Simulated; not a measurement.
Computed with an electronic-structure code, DFT PBE, scalar-relativistic, plane waves, PAW. All cells share a 420 eV cutoff and Γ-centred k meshes spaced at most about 0.3 Å⁻¹ (about 0.25 or finer for metals, 2π included). No spin polarisation.

All energies are static (0 K, no zero-point motion).

Compare these two cells of Sr2Ge2As, each relaxed at this level.

A.

```
CELL_PARAMETERS angstrom
2.10790 -7.12512 0.00000
2.10790 7.12512 0.00000
0.00000 0.00000 4.38826
ATOMIC_POSITIONS crystal
Sr 0.62003 0.37997 0.50000
Sr 0.37997 0.62003 0.50000
Ge 0.80204 0.19796 0.00000
Ge 0.19796 0.80204 0.00000
As 0.00000 0.00000 0.00000
```

B.

```
CELL_PARAMETERS angstrom
5.05557 0.00000 0.00000
-2.52779 4.37825 0.00000
0.00000 0.00000 7.82478
ATOMIC_POSITIONS crystal
Sr 0.33333 0.66667 0.70453
Sr 0.66667 0.33333 0.29547
Ge 0.00000 0.00000 0.14771
Ge 0.00000 0.00000 0.85229
As 0.00000 0.00000 0.50000
```

Question: Which is lower in energy, and by how much?

Answer: A is lower, by 288 meV/atom. A has space group Cmmm (No. 65), 26.4 Å³/atom and no gap on its mesh; B has space group P-3m1 (No. 164), 34.6 Å³/atom and no gap. Counting As or Ge atoms around Sr (for each partner element, those within 1.25 times its shortest distance or 1.15 times the sum of covalent radii, where it is the nearest in units of that sum or under 1.3), A has Sr 10 and B has Sr 6. A holds Ge–Ge chains (shortest 2.58 Å); B holds Ge–Ge pairs (shortest 2.31 Å). The denser one is the lower, and pressure would at first widen the difference. In A, Sr has 6 Ge at 3.24–3.40 Å, 1 Sr at 3.42 Å and 4 As at 3.49 Å; around Ge lie 2 Ge at 2.58 Å, 1 As at 2.82 Å and 6 Sr at 3.24–3.40 Å; As has 2 Ge at 2.82 Å and 8 Sr at 3.49 Å. In B, Sr has 3 Ge at 3.14 Å and 3 As at 3.33 Å; Ge has 1 Ge at 2.31 Å, 1 As at 2.76 Å and 3 Sr at 3.14 Å; As has 2 Ge at 2.76 Å and 6 Sr at 3.33 Å. Both come from invented guesses. The lowest form computed isn't among them: it has space group P-3m1 (No. 164), 30.0 Å³/atom and lies 14 meV/atom below the best shown.

Cells relaxed within their symmetry can be saddle points. Some types were kept out of the candidates beforehand, so the set may lack a known form.
